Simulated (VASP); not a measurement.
# Si8NiH (an interface model) in VASP: work function with PBE

Aim: the work function of Si8NiH (an interface model) with PBE.

Everything below comes from runs of VASP 6.6.1. Logs are shortened: lines on timing, memory, paths and dates and some standing lists are left out, and cuts for length are marked.

### Step 1. The crystal as given

The cell holds a interface, 10 atoms: a = 3.867 Å, b = 3.867 Å, c = 24.359 Å, α = 90.00°, β = 90.00°, γ = 120.00°.

The cell was built by a generator and needn't be a form met in nature.

### Step 2. Work function, PBE

Contents of INCAR:

```
PREC = Accurate ; ENCUT = 520
EDIFF = 1E-6 ; ISMEAR = 1
SIGMA = 0.1 ; LREAL = False
LASPH = True ; NELM = 100
ALGO = Fast ; ISIF = 2
LWAVE = False ; LCHARG = True
LDIPOL = True ; IDIPOL = 3
DIPOL = 0.5 0.5 0.513 ; GGA = PE
LVHAR = True ; LVACPOTAV = True
KPAR = 4
```

Contents of KPOINTS:

```
Automatic mesh
0
Gamma
  10 10 1
```

Contents of POSCAR:

```
Si8NiH                                  
1.0
    3.8668983000      0.0000000000      0.0000000000
   -1.9334491000      3.3488322000      0.0000000000
    0.0000000000      0.0000000000     24.3587415900
  Si              Ni              H             
     8     1     1
Direct
     0.0000000000000000    0.0000000000000000    0.3079100944925678
     0.6666669999999968    0.3333330000000032    0.3390691270219243
     0.6666669999999968    0.3333330000000032    0.4360946410414057
     0.3333330000000032    0.6666669999999968    0.4683640039911167
     0.3333330000000032    0.6666669999999968    0.5656659327383349
     0.0000000000000000    1.0000000000000000    0.5976693491268549
     0.0000000000000000    0.0000000000000000    0.6946795817695102
     0.3333330000000032    0.6666669999999968    0.7500406133089388
     0.6666669999999968    0.3333330000000032    0.7282378678640853
     0.0000000000000000    0.0000000000000000    0.2461943286452746
```

Potentials or basis: VASP PAW PBE potentials, release 64 (Si, Ni, H).

Run with:

```console
> cat potpaw_PBE.64/Si/POTCAR potpaw_PBE.64/Ni/POTCAR potpaw_PBE.64/H/POTCAR > POTCAR
> mpirun -np 4 vasp_std > vasp.out
```

OUTCAR:

```text
PREC = Accurate
   ENCUT = 520
   EDIFF = 1E-6
   ISMEAR = 1
   LREAL = False
   LASPH = True
   NELM = 100
   ISIF = 2
   GGA = PE

 ion  position               nearest neighbor table
   1  0.000  0.000  0.308-  10 1.50   2 2.36   2 2.36   2 2.36
   2  0.667  0.333  0.339-   1 2.36   1 2.36   1 2.36   3 2.36
   3  0.667  0.333  0.436-   2 2.36   4 2.37   4 2.37   4 2.37
   4  0.333  0.667  0.468-   3 2.37   3 2.37   3 2.37   5 2.37
   5  0.333  0.667  0.566-   6 2.36   6 2.36   6 2.36   4 2.37
   6  0.000  0.000  0.598-   7 2.36   5 2.36   5 2.36   5 2.36
   7  0.000  0.000  0.695-   6 2.36   9 2.38   9 2.38   9 2.38   8 2.61   8 2.61   8 2.61
   8  0.333  0.667  0.750-   9 2.29   9 2.29   9 2.29   7 2.61   7 2.61   7 2.61
   9  0.667  0.333  0.728-   8 2.29   8 2.29   8 2.29   7 2.38   7 2.38   7 2.38
  10  0.000  0.000  0.246-   1 1.50

  LATTYP: Found a hexagonal cell.
 ALAT       =     3.8668983000
 C/A-ratio  =     6.2992971887

  Lattice vectors:

 A1 = (   3.8668983000,   0.0000000000,   0.0000000000)
 A2 = (  -1.9334491000,   3.3488322000,   0.0000000000)
 A3 = (   0.0000000000,   0.0000000000,  24.3587415900)

Analysis of symmetry for initial positions (statically):
=====================================================================
 Subroutine PRICEL returns:
 Original cell was already a primitive cell.

 Routine SETGRP: Setting up the symmetry group for a
 hexagonal supercell.

 Subroutine GETGRP returns: Found  6 space group operations
 (whereof  6 operations were pure point group operations)
 out of a pool of 24 trial point group operations.

The static configuration has the point symmetry C_3v.

Analysis of symmetry for dynamics (positions and initial velocities):
=====================================================================
 Subroutine PRICEL returns:
 Original cell was already a primitive cell.

 Routine SETGRP: Setting up the symmetry group for a
 hexagonal supercell.

 Subroutine GETGRP returns: Found  6 space group operations
 (whereof  6 operations were pure point group operations)
 out of a pool of 24 trial point group operations.

The dynamic configuration has the point symmetry C_3v.

 Subroutine INISYM returns: Found  6 space group operations
 (whereof  6 operations are pure point group operations),
 and found     1 'primitive' translations

----------------------------------------------------------------------------------------

                                     Primitive cell

  volume of cell :     315.4358

  direct lattice vectors                    reciprocal lattice vectors
     3.866898300  0.000000000  0.000000000     0.258605198  0.149305775  0.000000000
    -1.933449100  3.348832200  0.000000000     0.000000000  0.298611558  0.000000000
     0.000000000  0.000000000 24.358741590     0.000000000  0.000000000  0.041053024

  length of vectors
     3.866898300  3.866898308 24.358741590     0.298611558  0.298611558  0.041053024

  position of ions in fractional coordinates (direct lattice)
     0.000000000  0.000000000  0.307910094
     0.666667000  0.333333000  0.339069127
     0.666667000  0.333333000  0.436094641
     0.333333000  0.666667000  0.468364004
     0.333333000  0.666667000  0.565665933
     0.000000000  0.000000000  0.597669349
     0.000000000  0.000000000  0.694679582
     0.333333000  0.666667000  0.750040613
     0.666667000  0.333333000  0.728237868
     0.000000000  0.000000000  0.246194329

  ion indices of the primitive-cell ions
   primitive index   ion index
                 1           1
                 2           2
                 3           3
                 4           4
                 5           5
                 6           6
                 7           7
                 8           8
                 9           9
                10          10

----------------------------------------------------------------------------------------

 KPOINTS: Automatic mesh

Automatic generation of k-mesh.
 Grid dimensions read from file:
 generate k-points for:   10   10    1

 Generating k-lattice:

  Cartesian coordinates                     Fractional coordinates (reciprocal lattice)
     0.025860520  0.014930578  0.000000000     0.100000000  0.000000000  0.000000000
     0.000000000  0.029861156  0.000000000     0.000000000  0.100000000  0.000000000
     0.000000000  0.000000000  0.041053024     0.000000000  0.000000000  1.000000000

  Length of vectors
     0.029861156  0.029861156  0.041053024

  Shift w.r.t. Gamma in fractional coordinates (k-lattice)
     0.000000000  0.000000000  0.000000000

 Subroutine IBZKPT returns following result:
 ===========================================

 Found     14 irreducible k-points:

 Following reciprocal coordinates:
            Coordinates               Weight
  0.000000  0.000000  0.000000      1.000000
  0.100000  0.000000  0.000000      6.000000
  0.200000  0.000000  0.000000      6.000000
  0.300000  0.000000  0.000000      6.000000
  0.400000  0.000000  0.000000      6.000000
  0.500000 -0.000000  0.000000      3.000000
  0.100000  0.100000  0.000000      6.000000
  0.200000  0.100000  0.000000     12.000000
  0.300000  0.100000  0.000000     12.000000
  0.400000  0.100000  0.000000     12.000000
  0.200000  0.200000  0.000000      6.000000
  0.300000  0.200000  0.000000     12.000000
  0.400000  0.200000  0.000000      6.000000
  0.300000  0.300000  0.000000      6.000000
   k-points           NKPTS =     14   k-points in BZ     NKDIM =     14   number of bands    NBANDS=     27
   number of dos      NEDOS =    301   number of ions     NIONS =     10
   total plane-waves  NPLWV = 172800
   dimension x,y,z NGX =    30 NGY =   30 NGZ =  192
   dimension x,y,z NGXF=    60 NGYF=   60 NGZF=  384
   ions per type =               8   1   1
   NGX,Y,Z   is equivalent  to a cutoff of  12.90, 12.90, 13.10 a.u.
   NGXF,Y,Z  is equivalent  to a cutoff of  25.80, 25.80, 26.21 a.u.
 SYSTEM =  unknown system
   PREC   = accura    normal or accurate (medium, high low for compatibility)
   ISTART =      0    job   : 0-new  1-cont  2-samecut
   ICHARG =      2    charge: 1-file 2-atom 10-const
   ISPIN  =      1    spin polarized calculation?
   LNONCOLLINEAR =      F non collinear calculations
   LSORBIT =      F    spin-orbit coupling
   LASPH  =      T    aspherical Exc in radial PAW
   ENCUT  =  520.0 eV  38.22 Ry    6.18 a.u.   7.19  7.19 45.29*2*pi/ulx,y,z
   NELM   =    100;   NELMIN=  2; NELMDL= -5     # of ELM steps
   EDIFF  = 0.1E-05   stopping-criterion for ELM
   LREAL  =      F    real-space projection
   EDIFFG = 0.1E-04   stopping-criterion for IOM
   NSW    =      0    number of steps for IOM
   IBRION =     -1    ionic relax: 0-MD 1-quasi-New 2-CG
   NFREE  =      0    steps in history (QN), initial steepest desc. (CG)
   ISIF   =      2    stress and relaxation
   ISYM   =      2    0-nonsym 1-usesym 2-fastsym
   POTIM  = 0.5000    time-step for ionic-motion
   TEBEG  =    0.0;   TEEND  =   0.0 temperature during run
   PSTRESS=    0.0 pullay stress
   NELECT =      43.0000    total number of electrons
   NUPDOWN=      -1.0000    fix difference up-down
   EMIN   =  10.00;   EMAX   =-10.00  energy-range for DOS
   EFERMI =   0.00;   METHOD = LEGACY
   ISMEAR =     1;   SIGMA  =   0.10  broadening in eV -4-tet -1-fermi 0-gaus
   EFERMI_NEDOS =   21; number of points for ismear=-14 and -15
   IALGO  =     68    algorithm
   IMIX   =      4    mixing-type and parameters
     AMIX     =   0.40;   BMIX     =  1.00
     AMIX_MAG =   1.60;   BMIX_MAG =  1.00
  volume/ion in A,a.u.               =      31.54       212.87
  Fermi-wavevector in a.u.,A,eV,Ry     =   0.842547  1.592182  9.658571  0.709885
  Thomas-Fermi vector in A             =   1.957271
   LORBIT       =      0    0 simple, 1 ext, 2 COOP (PROOUT), +10 PAW based schemes
   GGA     = PE    functional components
   LHFCALC =     F    Hartree Fock is set to
   AEXX    =    0.0000 exact exchange contribution
   IVDW    =     0    specifies the selected vdW correction
   LEPSILON=     F    determine dielectric tensor
   LRPA    =     F    only Hartree local field effects (RPA)
 non-spin polarized calculation
 RMM-DIIS sequential band-by-band and
 Methfessel and Paxton  Order N= 1 SIGMA  =   0.10
  energy-cutoff  :      520.00
  volume of cell :      315.44
 maximum number of plane-waves:      8541
 NGX is ok and might be reduce to    30
   NGX = 15   NGY = 15   NGZ = 91

 dipolmoment           0.000000      0.000000     -0.001615 electrons x Angstroem

 number of electron      42.9999998 magnetization

 dipolmoment           0.000000      0.000000      0.038326 electrons x Angstroem

 Free energy of the ion-electron system (eV)
  ---------------------------------------------------
  ext. energy  EPLUGINS =         0.00000000
  ---------------------------------------------------
  free energy    TOTEN  =       -51.97637210 eV

  energy without entropy =      -51.97237317  energy(sigma->0) =      -51.97503913

 E-fermi :   0.9189     XC(G=0):  -5.9264

 val. band max:        0.9153252101   @ k =   0.1000   0.0000   0.0000
 cond. band min:       0.9238843097   @ k =   0.3000   0.2000   0.0000
 fundamental gap:      0.0085590997
 Fermi energy:         0.9188871009

 k-point     1 :       0.0000    0.0000    0.0000
  band No.  band energies     occupation
      1     -10.6155      2.00000
      2     -10.3083      2.00000
      3      -9.7213      2.00000
      4      -8.9319      2.00000
      5      -5.6207      2.00000
      6      -4.6651      2.00000
[... 19 lines left out ...]
     26       3.6639      0.00000
     27       3.8986      0.00000
[... 361 lines left out ...]
 k-point    14 :       0.3000    0.3000    0.0000
  band No.  band energies     occupation
      1      -7.9220      2.00000
      2      -7.7099      2.00000
      3      -7.3737      2.00000
      4      -6.9213      2.00000
      5      -6.7074      2.00000
      6      -5.9611      2.00000
[... 19 lines left out ...]
     26       4.0303      0.00000
     27       4.6595      0.00000

------------------------ aborting loop because EDIFF is reached ----------------------------------------

  FORCE on cell =-STRESS in cart. coord.  units (eV):
  Direction    XX          YY          ZZ          XY          YZ          ZX
  --------------------------------------------------------------------------------------
  -------------------------------------------------------------------------------------
  Total       -1.6269243     -1.6269244      0.0259734     -0.0000000      0.0000000     -0.0000000
  in kB       -8.2635555     -8.2635557      0.1319255     -0.0000001      0.0000000     -0.0000000
  external PRESSURE =      -5.4650619 kB  Pullay stress =       0.0000000 kB

 VOLUME and BASIS-vectors are now :
 -----------------------------------------------------------------------------
  energy-cutoff  :      520.00
  volume of cell :      315.44
      direct lattice vectors                 reciprocal lattice vectors
     3.866898300  0.000000000  0.000000000     0.258605198  0.149305775  0.000000000
    -1.933449100  3.348832200  0.000000000     0.000000000  0.298611558  0.000000000
     0.000000000  0.000000000 24.358741590     0.000000000  0.000000000  0.041053024

 POSITION                                       TOTAL-FORCE (eV/Angst)
 -----------------------------------------------------------------------------------
      0.00000      0.00000      7.50030         0.000000     -0.000000     -0.002436
      1.93345      1.11628      8.25930        -0.000000      0.000000      0.004148
      1.93345      1.11628     10.62272        -0.000000     -0.000000      0.004420
     -0.00000      2.23256     11.40876         0.000000     -0.000000      0.010177
     -0.00000      2.23256     13.77891         0.000000      0.000000     -0.001211
      0.00000      0.00000     14.55847        -0.000000      0.000000      0.004771
      0.00000      0.00000     16.92152         0.000000     -0.000000     -0.001624
     -0.00000      2.23256     18.27005        -0.000000     -0.000000     -0.007179
      1.93345      1.11628     17.73896        -0.000000      0.000000      0.004603
      0.00000      0.00000      5.99698        -0.000000     -0.000000     -0.015668
 -----------------------------------------------------------------------------------
    total drift:                               -0.000278      0.000160      0.000061

  FREE ENERGIE OF THE ION-ELECTRON SYSTEM (eV)
  ---------------------------------------------------
  free  energy   TOTEN  =       -51.9763721040 eV

  energy  without entropy=      -51.9723731705  energy(sigma->0) =      -51.97503913

 vacuum level on the upper side and lower side of the slab         6.231         5.696
```

Wall time 62 s (4 MPI ranks of AMD EPYC 9R45 (Zen 5), shared host); peak memory 0.45 GiB.

What came out:

* Free energy: -51.9764 eV
* Largest force: 0.016 eV/Å
* Band gap on the k mesh: none (metal or under the smearing width)
* Work function of the upper face: 5.31 eV
* Work function of the lower face: 4.78 eV

Forces on the atoms (eV/Å):
```
Si   0.000  0.000 -0.002
Si   0.000  0.000  0.004
Si   0.000  0.000  0.004
Si   0.000  0.000  0.010
Si   0.000  0.000 -0.001
Si   0.000  0.000  0.005
Si   0.000  0.000 -0.002
Si   0.000  0.000 -0.007
Ni   0.000  0.000  0.005
H    0.000  0.000 -0.016
```

Spin polarisation is off, so any magnetic state and its effect on volume and gap are missing.
